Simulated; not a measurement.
# MgIBr: a layer's gap in an electric field

A free-standing slab of MgIBr, 3 atoms in a cell of 3.992 × 3.992 Å, 3.19 Å thick (1T type), built from a prototype, its stability not tested in these runs. The program: PBE+D3(BJ), PAW, 420 eV, 9×9×1 mesh. A field x is applied in the vacuum along the normal, positive from the I side to the Br side, atoms held; the gap is the least over mesh and band path.

| x (V/Å) | gap y (eV) |
| --- | --- |
| -0.20 | 3.467 |
| 0.10 | 3.610 |
| 0.20 | 3.648 |
| 0.35 | ? |

Fit y = E0 + c1 x + c2 x² to the other rows, say what c1 and c2 tell, and predict the missing gap.

As many rows as coefficients, so the curve passes through them. y = 3.5672 + 0.45250 x − 0.24167 x². The linear term, 0.453 eV per V/Å, needs a layer whose two sides differ, so that the two edge states have their centres apart along the normal; the quadratic term, -0.24 eV per (V/Å)², is the second-order Stark shift of the two edges, less one from the other; with three rows at these digits it is good to about 0.03. At x = 0.35 the fit asked for gives 3.696 eV. The run gave 3.691 eV, so the fit is 0.005 eV too high, a small miss on the scale of the series. The form still works here, 37 % of the fitted range beyond its end.

Spin-orbit coupling is left out, which matters for the bands of heavy elements. Semilocal functionals give gaps under the measured ones; changes of the gap mostly carry over better.

Timing: 4 timed runs behind this (PBE+D3(BJ) single point; inputs of 3 atoms) took 25 to 26 s of wall time each, on one thread (processor not recorded). The program was a development build.
